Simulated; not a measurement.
## Polymorphs and borrowed structures of CdSnS2

CdSnS2 was placed in 3 structures, borrowed from other compounds or built from prototypes, and relaxed with PBEsol and then r2SCAN+rVV10, symmetry kept. Energies are static, from a final single point; gaps are the least over its mesh and special points. No spin polarisation and no zero-point or thermal terms; whether a cell exists isn't addressed.

| start | ends in | volume (Å³/atom) | energy, r2SCAN+rVV10 (meV/atom) | gap, r2SCAN+rVV10 (eV) | shaken (PBEsol) |
| --- | --- | --- | --- | --- | --- |
| LiGaO2 type (No. 166) | R-3m | 22.17 | 0 | 0.49 | returns (8 atoms) |
| AlCuO2 type (No. 166) | R-3m | 24.63 | 383 | metal | falls 307 meV |
| InAgSe2 type (No. 160) | R3m | 28.83 | 134 | 0.96 | falls 125 meV |

Energies count from the lowest cell; the last column tells what a randomly displaced small cell does when relaxed without symmetry, which tests only the distortions that fit it.

Of the symmetric cells the lowest is the one started from LiGaO2 type (No. 166), which ends in R-3m (No. 166), 134 meV an atom below the next (InAgSe2 type (No. 160)). With PBEsol some shaken cells land within 15 meV an atom of the lowest symmetric one. Other structures, not tried here, could lie lower.

The cells shaken are PBEsol's, whose volumes can differ from those tabled by ten per cent. The falls are PBEsol's, in meV an atom on the shaken cell's own mesh; a cell that falls isn't a minimum, and its place in the table may change once it distorts.

The cells in order of energy (the first three):
- LiGaO2 type (No. 166): R-3m, 22.17 Å³ an atom. Cd is surrounded by 6 S at 2.75 Å; Sn is surrounded by 6 S at 2.88 Å; S is surrounded by 3 Cd at 2.75 Å and 3 Sn at 2.88 Å.
- InAgSe2 type (No. 160): R3m, 28.83 Å³ an atom. Around Cd lie 4 S at 2.48–2.66 Å; around Sn lie 4 S at 2.71–3.24 Å; around S lie 3 Cd at 2.48 Å and 1 Sn at 3.24 Å; around S lie 1 Cd at 2.66 Å and 3 Sn at 2.71 Å.
- AlCuO2 type (No. 166): R-3m, 24.63 Å³ an atom. Cd is surrounded by 6 S at 2.63 Å; Sn is surrounded by 2 S at 2.47 Å; S is surrounded by 1 Sn at 2.47 Å and 3 Cd at 2.63 Å.

The lowest symmetric cell:
```
CELL_PARAMETERS angstrom
1.99458 1.15157 6.43521
-1.99458 1.15157 6.43521
0.00000 -2.30314 6.43521
ATOMIC_POSITIONS crystal
Cd 0.00000 0.00000 0.00000
Sn 0.50000 0.50000 0.50000
S 0.74409 0.74409 0.74409
S 0.25591 0.25591 0.25591
```

No spin-orbit coupling is included; it can move band edges with weight on the heavy atoms by tenths of an eV.

Wall time of the runs: r2SCAN+rVV10 single point (3 runs, 4 atoms), 33 to 63 s each; r2SCAN+rVV10 relaxation (3 runs, 4 atoms), 1.7 to 3.9 min each; PBEsol relaxation (6 runs, 4 to 8 atoms), 20 s to 24 min each. They ran on 2 threads of AMD EPYC (Zen 3). Launch command: `dft run input.yaml --threads 2 --pin off --max-ram 2211MiB --backend cpu --events-out ev --progress --plain --runs-dir out`. This isn't a like-for-like benchmark. The hosts were shared, so the times are rough. The program was a development build.
